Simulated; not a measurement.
# CdO: rattling a relaxed structure

The cell was reached from a generator's guess, though it ends in a space group that the Crystallography Open Database lists for this formula.

Theory: DFT PBE, scalar-relativistic, plane waves, PAW. Plane waves to 420 eV, a k mesh through Γ of 20×20×20 on the computed 2-atom cell and Gaussian smearing (0.10 eV); no spin polarisation.

The cell below (2 atoms, space group Fm-3m (No. 225)) is relaxed within its symmetry.

```cif
data_structure
_symmetry_space_group_name_H-M 'P 1'
_symmetry_Int_Tables_number 1
_cell_length_a 3.3710
_cell_length_b 3.3710
_cell_length_c 3.3710
_cell_angle_alpha 60.000
_cell_angle_beta 60.000
_cell_angle_gamma 60.000
_cell_volume 27.09
loop_
_atom_site_label
_atom_site_type_symbol
_atom_site_fract_x
_atom_site_fract_y
_atom_site_fract_z
_atom_site_occupancy
Cd1 Cd 0.50000 0.50000 0.50000 1
O1 O 0.00000 0.00000 0.00000 1
```

For the test a repeat of it with 8 atoms (edges 3.37, 5.84, 5.84 Å) was strained at random (σ = 1.5 % a component), the atoms were moved at random (σ = 0.10 Å), and all was relaxed again on a coarse 6×4×4 mesh (in the run’s order of axes) with 0.20 eV smearing, with no symmetry imposed.

**Question.** What happens?

**Answer.** It returns, within 1 meV/atom of the unmoved cell on that mesh and with the same symmetry when read at 0.1 Å. No instability shows in this cell; modes of other wave vectors, which need another repeat, aren't tested.

Wall times, where recorded: PBE single point (8 atoms), 9.2 s; PBE cell relaxation (2 runs, 2 to 8 atoms), 14 s to 3.9 min each. They ran on one thread of Arm Neoverse V1. Launch command: `dft run input.yaml --threads 1 --pin off --max-ram 2048MiB --backend cpu --events-out ev --progress --plain --runs-dir out`. This isn't a like-for-like benchmark. The hosts were shared, and the program was a development build.
